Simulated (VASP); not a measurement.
SrTe:

```
Sr Te
1.0
     0.00000    3.72483    3.72483
     3.72483    0.00000    3.72483
     3.72483    3.72483    0.00000
Sr Te
1 1
Cartesian
  0.0000 0.0000 0.0000
  1.8624 1.8624 1.8624
```

The cell was built by a generator and needn't be a form met in nature.

Base run:

* Program: VASP 6.6.1
* Functional: r2SCAN
* Potentials or basis: VASP PAW PBE potentials, release 64 (Sr_sv, Te)
* Cutoff: 520 eV
* k mesh: 4 × 4 × 4
* Occupations: gaussian, width 0.01 eV
* Spin: no spin polarisation

Its results: band gap on the k mesh 3.23 eV, indirect (least direct gap 3.36 eV); pressure 0.0 GPa.

Problem. The run is repeated on the same cell with these changes: functional from r2SCAN to HSE06. What comes out?

Solution. Band gap on the k mesh 3.53 eV, indirect (least direct gap 3.65 eV); pressure 0.0 GPa.

HSE06 gives the wider gap, since exact exchange removes part of the self-interaction.

Caveats: the PAW data sets were made with another functional, which shifts forces and pressure a little; spin-orbit coupling is left out, which moves the levels of the heavy elements.

A k mesh can miss the band edges.

Wall time of the runs with 2 atoms in the input: r2SCAN single point, 54 s; HSE06 single point, 8.1 min. They ran on one MPI rank of Intel Xeon Platinum 8488C (Sapphire Rapids). Launch command: `mpirun -np 1 vasp_std > vasp.out`. Each time covers all that its run computed. The hosts were shared with other jobs, which can slow a run.
